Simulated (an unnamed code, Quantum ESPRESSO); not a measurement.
## ZnAg in the L10 ordering: electron–phonon coupling with Quantum ESPRESSO

Aim: mode couplings and λ of ZnAg in the L10 ordering by double-delta sums in Quantum ESPRESSO. The first relaxation steps of the session are not shown, so no cell shown is the starting entry, unless a step says so.

Method: DFT PBE, scalar-relativistic, plane waves, PAW, in the first sound run; inputs show where later runs differ, in the unnamed code and Quantum ESPRESSO 7.5.

The structure was built from a prototype and need not be the compound's stable phase.

### Step 1. The cell after earlier relaxation steps

Symmetry: P4/mmm, No. 123, tetragonal system. The conventional cell has a = 3.048 Å, b = 3.048 Å, c = 3.483 Å, α = 90.00°, β = 90.00°, γ = 90.00°. Ag has 8 Zn at 2.77 Å and 4 Ag at 3.05 Å nearest. Zn has 8 Ag at 2.77 Å and 4 Zn at 3.05 Å nearest. Farther neighbours are not listed.

### Step 2. Relaxing tightly for phonons

Residual forces and stress shift phonon frequencies, so the cell is relaxed again, with tight thresholds and the mesh and smearing of this input. Earlier relaxation steps are not shown.

The input, input.yaml:

```yaml
crystal:
  lattice:
    - [3.0481978602, 0.0, 0.0]
    - [0.0, 3.0481978602, 0.0]
    - [0.0, 0.0, 3.4826631299]
  atoms:
    - { symbol: Ag, position: [0.0, 0.0, 0.0] }
    - { symbol: Zn, position: [0.5, 0.5, 0.5] }
kpoints:
  mp_grid: { grid: [10, 10, 8] }
hamiltonian:
  xc: pbe
scf:
  occupations: { method: methfessel_paxton, width: 0.2 }
output:
  forces: true
  stress: true
  eigenvalues: true
relax:
  adjacent_minimum: "off"
  f_tol: 0.001
  max_steps: 60
  cell: { stress_tol: 0.01 }
```

Command:

```
> dft run input.yaml --threads 4 --pin off --max-ram 8192MiB --backend cpu --events-out ev --progress --plain --runs-dir out
```

Numbers of over 12 decimals in the logs are rounded to 6 here.

Log:

```text
[the first part of the log is left out]
  E_hartree    = 1683.831297
  E_xc         = -322.406540
  E_vxc        = -287.341894  (∫ρ·V_xc dr)
  E_paw        = -5727.601168  (= ΣΔE_a)
  E_vpaw       = -804.671556  (= ΣTr[D̂ρ^β])
  E_aug_tail   = -0.000063  (compensation charges beyond the density's cutoff)
  E_ewald      = -4060.989479
  E_smearing   = -0.000895  (= −TS)
  E_closure    = -0.000000  (closes the sum)
  Σ components = -10909.677872   (vs F -10909.677872, Δ=0.00e0)
--- Forces (eV/Å), atoms counted from 1 ---
  atom   1  Ag    -0.00000000     0.00000000     0.00000000
  atom   2  Zn    -0.00000000    -0.00000000     0.00000000
  max |Σ_I F_I| component: 7.73e-29 eV/Å
--- Stress (GPa, compression-positive) ---
       -0.004770       0.000000       0.000000
        0.000000      -0.004770       0.000000
        0.000000       0.000000      -0.005039
  P = ⅓ Tr σ = -0.0049 GPa (-0.049 kbar)
--- Band table (eV; the first three rows and the last of 105) ---
  k-point 0: bands = ["-78.0769", "-41.5532", "-41.5168", "-41.5168", "5.2453", "6.6773", "6.6940", "7.1994", "7.1994", "7.3493", "8.8926", "9.1933", "10.2010", "10.2010", "10.3523", "17.3819", "21.1231", "21.1231", "22.3036", "26.3551"]
  k-point 1: bands = ["-78.0769", "-41.5544", "-41.5167", "-41.5167", "5.4547", "6.7260", "6.7264", "7.2081", "7.2081", "7.3582", "8.8625", "9.1906", "10.1225", "10.1225", "10.3420", "15.9810", "21.4599", "21.4599", "24.0470", "26.2856"]
  k-point 2: bands = ["-78.0768", "-41.5573", "-41.5166", "-41.5166", "6.0491", "6.8073", "6.8650", "7.2306", "7.2306", "7.3797", "8.7852", "9.1641", "9.9381", "9.9381", "10.3169", "13.7418", "22.4140", "22.4140", "26.1099", "26.6655"]
  k-point 104: bands = ["-78.0715", "-41.5576", "-41.5576", "-41.5534", "6.9152", "6.9960", "6.9960", "7.4566", "7.5781", "8.2945", "8.5163", "8.5163", "10.4096", "10.8315", "16.1980", "18.4892", "18.4892", "18.6885", "18.6885", "18.8814"]
--- Relaxed structure (3 steps of the walk, 3 accepted, 1 SCFs on fresh bases) ---
  F+E_penalty+E_count = -10909.67787246 eV   max|allowed force component| = 4.181e-29 eV/Å   (the final SCF, on the basis selected at the relaxed cell)
  cell:  # Å, volume = 32.3611 Å³
    - [3.046809, 0, 0.0]
    - [0, 3.046809, 0.0]
    - [0.0, 0.0, 3.486042]
  atoms:
    - { symbol: Ag, position: [0, 0, 0.0] }
    - { symbol: Zn, position: [0.500000, 0.500000, 0.5] }
```

Elapsed: 4.2 s, on 4 threads of Arm Neoverse V1, shared host; peak memory 0.38 GiB; 15 s of CPU time.

Little changed from the start: no atom moved by 0.005 Å and no cell edge by 0.1 %.

This step gave:

| Quantity | Value |
| --- | --- |
| pressure | -0.004860 GPa |
| volume per atom | 16.18 Å³ |
| metallic on mesh | yes |
| gap on the k-mesh | 0 eV |

The largest force is now zero by symmetry and the largest stress component 0.0050 GPa.

### Step 3. Second program, ground state

ph.x needs a tightly converged ground state on the same k mesh; the cell is that of the step before.

This step: DFT PBE, scalar-relativistic, plane waves, GBRV ultrasoft pseudopotentials (Quantum ESPRESSO 7.5).

The input, pw.in:

```
 &control
    calculation='scf',
    prefix='x',
    outdir='./tmp',
    pseudo_dir='./pseudo',
    tprnfor=.true.,
    tstress=.true.,
 /
 &system
    ibrav=6,
    celldm(1)=5.75763397,
    celldm(3)=1.14416178,
    nat=2,
    ntyp=2,
    ecutwfc=52.0,
    ecutrho=416.0,
    occupations='smearing',
    smearing='mp',
    degauss=0.01469973,
    nbnd=30,
 /
 &electrons
    conv_thr=1.0d-11,
    mixing_beta=0.5,
 /
ATOMIC_SPECIES
 Ag    107.8682  Ag.upf
 Zn     65.3800  Zn.upf
ATOMIC_POSITIONS crystal
 Ag     0.000000000   0.000000000   0.000000000
 Zn     0.500000000   0.500000000   0.500000000
K_POINTS automatic
 8 8 6 0 0 0
```

Command:

```
> OMP_NUM_THREADS=1 mpirun -n 4 pw.x -nk 4 -in pw.in > pw.x.log
```

Log:

```text
Program PWSCF v.7.5

     This program is part of the open-source Quantum ESPRESSO suite
     for quantum simulation of materials; please cite
         "P. Giannozzi et al., J. Phys.:Condens. Matter 21 395502 (2009);
         "P. Giannozzi et al., J. Phys.:Condens. Matter 29 465901 (2017);
         "P. Giannozzi et al., J. Chem. Phys. 152 154105 (2020);
     in publications or presentations arising from this work. More details at

     G-vector sticks info
     --------------------
     sticks:   dense  smooth     PW     G-vecs:    dense   smooth      PW
     Sum        1101     553    177                31239    11055    1993

     Using Slab Decomposition

     bravais-lattice index     =            6
     lattice parameter (alat)  =       5.7576  a.u.
     unit-cell volume          =     218.3834 (a.u.)^3
     number of atoms/cell      =            2
     number of atomic types    =            2
     number of electrons       =        39.00
     number of Kohn-Sham states=           30
     kinetic-energy cutoff     =      52.0000  Ry
     charge density cutoff     =     416.0000  Ry
     scf convergence threshold =      1.0E-11
     mixing beta               =       0.5000
     number of iterations used =            8  plain     mixing
     Exchange-correlation= SLA  PW   PBE  PBE
                           (   1   4   3   4   0   0   0)

     celldm(1)=   5.757634  celldm(2)=   0.000000  celldm(3)=   1.144162
     celldm(4)=   0.000000  celldm(5)=   0.000000  celldm(6)=   0.000000

     crystal axes: (cart. coord. in units of alat)
               a(1) = (   1.000000   0.000000   0.000000 )
               a(2) = (   0.000000   1.000000   0.000000 )
               a(3) = (   0.000000   0.000000   1.144162 )

     reciprocal axes: (cart. coord. in units 2 pi/alat)
               b(1) = (  1.000000  0.000000  0.000000 )
               b(2) = (  0.000000  1.000000  0.000000 )
               b(3) = (  0.000000  0.000000  0.874002 )

     PseudoPot. # 1 for Ag read from file:
     ./pseudo/Ag.upf
     Pseudo is Ultrasoft + core correction, Zval = 19.0
     Using radial grid of  887 points,  6 beta functions with:
                l(1) =   0
                l(2) =   0
                l(3) =   1
                l(4) =   1
                l(5) =   2
                l(6) =   2
     Q(r) pseudized with  6 coefficients,  rinner =    1.300   1.300   1.300
                                                       1.300   1.300

     PseudoPot. # 2 for Zn read from file:
     ./pseudo/Zn.upf
     Pseudo is Ultrasoft, Zval = 20.0
     Using radial grid of  943 points,  6 beta functions with:
                l(1) =   0
                l(2) =   0
                l(3) =   1
                l(4) =   1
                l(5) =   2
                l(6) =   2
     Q(r) pseudized with  8 coefficients,  rinner =    1.100   1.100   1.100
                                                       1.100   1.100

     atomic species   valence    mass     pseudopotential
     Ag               19.00   107.86820     Ag( 1.00)
     Zn               20.00    65.38000     Zn( 1.00)

     16 Sym. Ops., with inversion, found

   Cartesian axes

     site n.     atom                  positions (alat units)
         1        Ag     tau(   1) = (   0.0000000   0.0000000   0.0000000  )
         2        Zn     tau(   2) = (   0.5000000   0.5000000   0.5720809  )

     number of k points=    60  Methfessel-Paxton smearing, width (Ry)=  0.0147
                       cart. coord. in units 2pi/alat
        k(    1) = (   0.0000000   0.0000000   0.0000000), wk =   0.0052083
        k(    2) = (   0.0000000   0.0000000   0.1456670), wk =   0.0104167
        k(    3) = (   0.0000000   0.0000000   0.2913341), wk =   0.0104167
        k(    4) = (   0.0000000   0.0000000  -0.4370011), wk =   0.0052083
        k(    5) = (   0.0000000   0.1250000   0.0000000), wk =   0.0208333
        k(    6) = (   0.0000000   0.1250000   0.1456670), wk =   0.0416667
        k(    7) = (   0.0000000   0.1250000   0.2913341), wk =   0.0416667
        k(    8) = (   0.0000000   0.1250000  -0.4370011), wk =   0.0208333
        k(    9) = (   0.0000000   0.2500000   0.0000000), wk =   0.0208333
        k(   10) = (   0.0000000   0.2500000   0.1456670), wk =   0.0416667
        k(   11) = (   0.0000000   0.2500000   0.2913341), wk =   0.0416667
        k(   12) = (   0.0000000   0.2500000  -0.4370011), wk =   0.0208333
        k(   13) = (   0.0000000   0.3750000   0.0000000), wk =   0.0208333
        k(   14) = (   0.0000000   0.3750000   0.1456670), wk =   0.0416667
        k(   15) = (   0.0000000   0.3750000   0.2913341), wk =   0.0416667
        k(   16) = (   0.0000000   0.3750000  -0.4370011), wk =   0.0208333
[...]
k(   53) = (   0.3750000  -0.5000000   0.0000000), wk =   0.0208333
        k(   54) = (   0.3750000  -0.5000000   0.1456670), wk =   0.0416667
        k(   55) = (   0.3750000  -0.5000000   0.2913341), wk =   0.0416667
        k(   56) = (   0.3750000  -0.5000000  -0.4370011), wk =   0.0208333
        k(   57) = (  -0.5000000  -0.5000000   0.0000000), wk =   0.0052083
        k(   58) = (  -0.5000000  -0.5000000   0.1456670), wk =   0.0104167
        k(   59) = (  -0.5000000  -0.5000000   0.2913341), wk =   0.0104167
        k(   60) = (  -0.5000000  -0.5000000  -0.4370011), wk =   0.0052083

     Dense  grid:    31239 G-vectors     FFT dimensions: (  40,  40,  45)

     Smooth grid:    11055 G-vectors     FFT dimensions: (  27,  27,  32)

     Initial potential from superposition of free atoms

     starting charge      38.4998, renormalised to      39.0000
     Starting wfcs are   26 randomized atomic wfcs +    4 random wfcs

     Self-consistent Calculation

     iteration #  1     ecut=    52.00 Ry     beta= 0.50
     Davidson diagonalization with overlap
     ethr =  1.00E-02,  avg # of iterations =  5.1

     total energy              =    -756.66122836 Ry
     estimated scf accuracy    <       1.27526163 Ry

     iteration #  2     ecut=    52.00 Ry     beta= 0.50
     Davidson diagonalization with overlap
     ethr =  3.27E-03,  avg # of iterations =  2.0

     total energy              =    -757.10086649 Ry
     estimated scf accuracy    <       0.53733983 Ry

     iteration #  3     ecut=    52.00 Ry     beta= 0.50
     Davidson diagonalization with overlap
     ethr =  1.38E-03,  avg # of iterations =  2.1

     total energy              =    -757.18457712 Ry
     estimated scf accuracy    <       0.00658314 Ry

     iteration #  4     ecut=    52.00 Ry     beta= 0.50
[...]
30.0143  30.0143  30.6325  31.9077  31.9472  39.9326

          k = 0.0000 0.0000-0.4370 (  1400 PWs)   bands (ev):

  -110.6984 -76.9381 -64.8573 -64.8537 -64.8537 -40.4202 -40.3716 -40.3716
     8.0259   8.0980   8.4342   8.4342   8.5743   9.1418   9.8300   9.8382
    10.8575  10.8575  11.4547  12.2033  26.3573  26.3573  27.1244  27.6619
    27.6619  28.2584  30.1891  31.6431  36.5548  36.9421

          k = 0.0000 0.1250 0.0000 (  1395 PWs)   bands (ev):

  -110.6984 -76.9380 -64.8569 -64.8541 -64.8537 -40.4113 -40.3788 -40.3716
     6.6842   7.8934   7.9257   8.3516   8.3871   8.4964  10.1231  10.3896
    11.1779  11.3547  11.4073  19.0582  20.2900  22.7424  23.6351  27.6506
    30.0288  32.7244  33.3517  35.0635  35.3975  36.5526

          k = 0.0000 0.1250 0.1457 (  1388 PWs)   bands (ev):

  -110.6984 -76.9379 -64.8569 -64.8541 -64.8537 -40.4134 -40.3787 -40.3715
[...]
29.8160  30.3390  33.2433  33.3889  35.8959  36.7216

          k = 0.0000 0.1250 0.2913 (  1393 PWs)   bands (ev):

[...]
30.2645  30.4271  31.0321  32.0444  34.7754  37.6648

          k = 0.0000 0.1250-0.4370 (  1388 PWs)   bands (ev):

[...]
28.0663  30.8226  30.9334  33.8262  36.8308  36.9599

          k = 0.0000 0.2500 0.0000 (  1385 PWs)   bands (ev):

[...]
30.0420  30.8881  33.6400  33.7769  34.4557  35.8474

          k = 0.0000 0.2500 0.1457 (  1389 PWs)   bands (ev):

[...]
28.2171  32.7605  33.2885  34.1132  34.5034  34.8773

          k = 0.0000 0.2500 0.2913 (  1392 PWs)   bands (ev):

[...]
30.8765  31.0370  31.8337  34.5114  35.2905  36.7501

          k = 0.0000 0.2500-0.4370 (  1382 PWs)   bands (ev):

[...]
29.2063  30.4933  34.4113  36.0157  36.5168  36.9199

          k = 0.0000 0.3750 0.0000 (  1381 PWs)   bands (ev):

[...]
27.6346  28.9976  30.7523  31.9978  37.5637  38.2975

          k = 0.0000 0.3750 0.1457 (  1385 PWs)   bands (ev):

[...]
28.4277  30.9056  31.4617  32.1325  35.8121  36.5462

          k = 0.0000 0.3750 0.2913 (  1381 PWs)   bands (ev):

[...]
30.5722  31.0618  32.2954  34.2992  34.9693  36.8655

          k = 0.0000 0.3750-0.4370 (  1388 PWs)   bands (ev):

[...]
30.0354  30.8717  33.9748  34.3530  36.1261  36.9198

          k = 0.0000-0.5000 0.0000 (  1386 PWs)   bands (ev):

[...]
k = 0.0000-0.5000 0.1457 (  1388 PWs)   bands (ev):

[...]
k = 0.0000-0.5000 0.2913 (  1382 PWs)   bands (ev):

[...]
k = 0.0000-0.5000-0.4370 (  1372 PWs)   bands (ev):

[...]
k = 0.1250 0.1250 0.0000 (  1383 PWs)   bands (ev):

[...]
k = 0.1250 0.1250 0.1457 (  1381 PWs)   bands (ev):

[...]
k = 0.1250 0.1250 0.2913 (  1393 PWs)   bands (ev):

[...]
k = 0.1250 0.1250-0.4370 (  1396 PWs)   bands (ev):

[...]
k = 0.1250 0.2500 0.0000 (  1396 PWs)   bands (ev):

[...]
k = 0.1250 0.2500-0.4370 (  1386 PWs)   bands (ev):

[...]
k = 0.1250 0.3750-0.4370 (  1374 PWs)   bands (ev):

[...]
k = 0.1250-0.5000 0.0000 (  1384 PWs)   bands (ev):

[...]
k = 0.1250-0.5000 0.1457 (  1388 PWs)   bands (ev):

[...]
k = 0.1250-0.5000 0.2913 (  1372 PWs)   bands (ev):

[...]
k = 0.1250-0.5000-0.4370 (  1364 PWs)   bands (ev):

[...]
k = 0.2500 0.2500 0.1457 (  1382 PWs)   bands (ev):

[...]
k = 0.2500 0.2500 0.2913 (  1385 PWs)   bands (ev):

[...]
k = 0.2500 0.2500-0.4370 (  1382 PWs)   bands (ev):

[...]
k = 0.2500 0.3750 0.0000 (  1383 PWs)   bands (ev):

[...]
k = 0.2500 0.3750 0.1457 (  1390 PWs)   bands (ev):

[...]
k = 0.2500 0.3750 0.2913 (  1374 PWs)   bands (ev):

[...]
k = 0.2500 0.3750-0.4370 (  1364 PWs)   bands (ev):

[...]
k = 0.2500-0.5000 0.0000 (  1384 PWs)   bands (ev):

[...]
k = 0.2500-0.5000 0.1457 (  1390 PWs)   bands (ev):

[...]
k = 0.2500-0.5000 0.2913 (  1374 PWs)   bands (ev):

[...]
k = 0.2500-0.5000-0.4370 (  1372 PWs)   bands (ev):

[...]
k = 0.3750 0.3750 0.0000 (  1382 PWs)   bands (ev):

[...]
k = 0.3750 0.3750 0.1457 (  1382 PWs)   bands (ev):

[...]
k = 0.3750 0.3750 0.2913 (  1380 PWs)   bands (ev):

[...]
k = 0.3750 0.3750-0.4370 (  1368 PWs)   bands (ev):

[...]
k = 0.3750-0.5000 0.0000 (  1378 PWs)   bands (ev):

[...]
k = 0.3750-0.5000 0.1457 (  1380 PWs)   bands (ev):

[...]
k = 0.3750-0.5000 0.2913 (  1374 PWs)   bands (ev):

[...]
k = 0.3750-0.5000-0.4370 (  1376 PWs)   bands (ev):

[...]
22.9395  23.6649  39.5462  41.2856  41.4488  42.4297

          k =-0.5000-0.5000 0.0000 (  1396 PWs)   bands (ev):

[...]
27.1451  29.0123  31.0278  31.7057  31.7057  34.8501

          k =-0.5000-0.5000 0.1457 (  1376 PWs)   bands (ev):

[...]
7.8570   8.0097   8.0097   8.0282   8.7383   9.6671  10.6331  10.6331
    11.1056  12.0003  15.5106  15.5106  17.5858  18.9212  23.4179  25.3100
    25.3100  26.7122  33.2289  33.8651  33.8651  37.6999

          k =-0.5000-0.5000 0.2913 (  1384 PWs)   bands (ev):

  -110.6982 -76.9331 -64.8568 -64.8564 -64.8564 -40.4131 -40.4131 -40.4103
     8.0075   8.0997   8.0997   8.3879   8.7395   9.5645   9.9736   9.9736
    11.4067  12.0051  17.3818  17.3818  17.4611  19.4220  21.7354  22.4719
    22.4719  23.6176  37.6290  37.6931  37.6931  42.1857

          k =-0.5000-0.5000-0.4370 (  1376 PWs)   bands (ev):

  -110.6982 -76.9330 -64.8568 -64.8564 -64.8564 -40.4129 -40.4129 -40.4122
     8.0783   8.1625   8.1625   8.6207   8.7401   9.4683   9.6858   9.6858
    11.5817  12.0075  17.3810  19.6746  19.6746  19.8534  19.8534  20.0611
    21.0985  21.9618  41.1948  41.1948  41.9210  43.6943

     the Fermi energy is    15.6776 ev

!    total energy              =    -757.18600664 Ry
     estimated scf accuracy    <          1.6E-12 Ry
     smearing contrib. (-TS)   =      -0.00006092 Ry
     internal energy E=F+TS    =    -757.18594572 Ry

     The total energy is F=E-TS. E is the sum of the following terms:
     one-electron contribution =    -487.09563246 Ry
     hartree contribution      =     260.76488846 Ry
     xc contribution           =     -71.16288861 Ry
     ewald contribution        =    -459.69231311 Ry

     convergence has been achieved in  11 iterations

     Forces acting on atoms (cartesian axes, Ry/au):

     atom    1 type  1   force =     0.00000000    0.00000000    0.00000000
     atom    2 type  2   force =     0.00000000    0.00000000    0.00000000

     Total force =     0.000000     Total SCF correction =     0.000000

     Computing stress (Cartesian axis) and pressure

          total   stress  (Ry/bohr**3)                   (kbar)     P=       -3.20
   0.00000227   0.00000000   0.00000000            0.33        0.00        0.00
   0.00000000   0.00000227   0.00000000            0.00        0.33        0.00
   0.00000000   0.00000000  -0.00006974            0.00        0.00      -10.26

     Writing all to output data dir ./tmp/x.save/ :
     XML data file, charge density, pseudopotentials, collected wavefunctions

   JOB DONE.
```

This step gave:

```
pressure : -0.32 GPa
```

With these potentials, mesh and smearing the cell is at -0.32 GPa.

(Part 1 of 5 ends here.)

[Logs are printed without paths, hosts, clocks, repeated set-up lines and the standing remarks that a program may print on its own settings, such as how far it seeks lower states.]

[Hosts, paths, dates, database ids (printed as entryN), source tags and the programs' standing remarks are cut or masked in the printed files.]
